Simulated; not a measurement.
All numbers below come from DFT PBE, scalar-relativistic, plane waves, PAW. Settings: cutoff 420 eV, Γ-centred meshes spaced at most about 0.3 Å⁻¹, and about 0.25 Å⁻¹ or finer for metals (2π included), Gaussian smearing. No spin polarisation.

All energies are static (0 K, no zero-point motion).

Task: Order these relaxed structures of ScSiS₃ by energy, lowest first, with the energy over the lowest of them.
A.

Space group Pm-3m (No. 221). a = 4.522 Å, b = 4.522 Å, c = 4.522 Å, α = 90.00°, β = 90.00°, γ = 90.00°
```json
{"atom": "Sc", "site": "1b", "symmetry": "m-3m", "x": "0.5000", "y": "0.5000", "z": "0.5000"}
{"atom": "Si", "site": "1a", "symmetry": "m-3m", "x": "0.0000", "y": "0.0000", "z": "0.0000"}
{"atom": "S", "site": "3d", "symmetry": "4/mm.m", "x": "0.0000", "y": "0.0000", "z": "0.5000"}
```

B.

Space group P4mm (No. 99). a = 4.349 Å, b = 4.349 Å, c = 5.615 Å, α = 90.00°, β = 90.00°, γ = 90.00°
| atom | site | symmetry | x | y | z |
| --- | --- | --- | --- | --- | --- |
| Sc | 1b | 4mm | 0.5000 | 0.5000 | 0.1575 |
| Si | 1a | 4mm | 0.0000 | 0.0000 | 0.5457 |
| S | 2c | 2mm. | 0.0000 | 0.5000 | 0.4047 |
| S | 1a | 4mm | 0.0000 | 0.0000 | 0.9258 |

Result: B (0 meV/atom), A (387 meV/atom). Forms: B P4mm; A cubic perovskite type, Pm-3m. Counting S atoms around Sc and Si (those within 1.25 times the shortest such distance or 1.15 times the sum of covalent radii, 1.27 where that leaves under three): B has Sc 4, Si 5; A has Sc 12, Si 6. Both come from invented guesses.

In P4mm, Pm-3m an odd number of electrons in the primitive cell allows no gap without spin; a larger cell or a magnetic state could open one. A magnetic state wasn't ruled out in cells without spin, among them P4mm, Pm-3m. Cells relaxed within their symmetry can be saddle points. Some types were kept out of the candidates beforehand, so the set may lack a known form.
